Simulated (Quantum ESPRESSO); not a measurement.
The system is TiS.

```
Ti S
1.0
     3.60866    0.00000    0.00000
    -1.80433    3.12519    0.00000
     0.00000    0.00000    3.52187
Ti S
1 1
Direct
  0.00000 0.00000 0.00000
  0.66667 0.33333 0.50000
```

The cell comes from a database or a generator and needn't be the stable form of this composition.

Program: Quantum ESPRESSO 7.5. Alike in all runs: task single point; potentials or basis PseudoDojo 0.4.1 SR PBE standard; spin collinear, ferromagnetic start; Ti d U = 7 eV; cell as given; k mesh 6 × 6 × 5; cutoff (eV) 1143; smearing gaussian 0.05 eV.

Order these runs on this cell by their pressure, lowest first.
A. level RPBE+U
B. level LDA+U; form of the LDA correlation PZ81
C. level PBE+U
D. level PBEsol+U

B (-6.2 GPa), D (-3.9 GPa), C (-0.5 GPa), A (1.9 GPa).

Caveats: the potentials were made for another functional, which shifts forces and pressure (some runs).

Wall-clock times with 2 atoms in the input: RPBE+U single point, 23 s; PBEsol+U single point, 25 s; PBE+U single point, 26 s; LDA+U single point, 27 s. They ran on 2 MPI ranks of Arm Neoverse V2. This isn't a like-for-like benchmark. The hosts were shared with other jobs, which can slow a run.
